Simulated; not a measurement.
These are results of DFT PBE, scalar-relativistic, plane waves, PAW, not measurements. All cells share a 420 eV cutoff and Γ-centred k meshes spaced at most about 0.3 Å⁻¹ (about 0.25 or finer for metals, 2π included). Spin is collinear in cells that carry moments; the others ran without spin or lost their moments.

Each guess is relaxed in cell and atoms at zero pressure, on a coarse mesh first where it starts far from rest and then on a converged one. The steps can't lower the symmetry of the start, but it can rise. Energies are static (0 K, no zero-point motion).

Two unrelaxed guesses for ScIn3As2:

A.

```xyz
6
Lattice="4.7426 0.0000 0.0000 -2.3713 4.1072 0.0000 0.0000 0.0000 7.8807" Properties=species:S:1:pos:R:3 pbc="T T T"
Sc    0.0000    0.0000    3.9403
In    0.0000    0.0000    1.9920
In    0.0000    0.0000    5.8887
In    0.0000    0.0000    0.0000
As    0.0000    2.7382    0.0000
As    2.3713    1.3691    0.0000
```

B.

```xyz
6
Lattice="2.6524 -5.8885 0.0000 2.6524 5.8885 0.0000 0.0000 0.0000 4.1457" Properties=species:S:1:pos:R:3 pbc="T T T"
Sc    0.0000    0.0000    0.0000
In    2.6524    4.1475    2.0729
In    2.6524   -4.1475    2.0729
In    2.6524    0.0000    0.0000
As    2.6524   -1.8403    2.0729
As    2.6524    1.8403    2.0729
```

Problem. Do they relax into the same structure? If not, which is lower?

Solution. No. B ends lower, by 0.69 eV/atom. A: P6/mmm at 25.6 Å³/atom → P6/mmm at 40.4 Å³/atom; B: Cmmm at 21.6 Å³/atom → Cmmm at 27.4 Å³/atom. Counting As atoms around In and Sc (those within 1.25 times the shortest such distance or 1.15 times the sum of covalent radii; a plus sign parts nearer from farther groups; the shortest distance is added where it is long for a bond; a slash parts the counts of unlike sites), the end of A has Sc 12 from 6.5 Å, In 6/6 from 4.0 Å and the end of B has Sc 8 from 4.1 Å, In 1+2/4. End of A. Conventional cell: a = 4.902 Å, c = 11.650 Å. Sc is surrounded by 2 In at 2.97 Å; around In on a site of symmetry 6mm lie 1 In at 2.86 Å and 1 Sc at 2.97 Å; around As lie 3 In at 2.83 Å and 3 As at 2.83 Å; 1 more site not described. End of B. Conventional cell: a = 6.000 Å, b = 14.021 Å, c = 3.903 Å. Sc has 6 In at 3.00–3.08 Å; around In on a site of symmetry m2m lie 1 As at 2.72 Å, 2 As at 3.04 Å and 2 Sc at 3.08 Å; As has 3 In at 2.72–2.73 Å and 2 In at 3.04 Å; 1 more site not described.

Ends held by symmetry can be saddle points. Neither end is the lowest form computed: that has space group P6mm (No. 183) and lies 25 meV/atom below the better end. Even the lowest of the cells shown lies +0.15 eV/atom against the elements. The magnetic state reached may not be the lowest. Some types were kept out of the candidates beforehand, so the set may lack a known form.
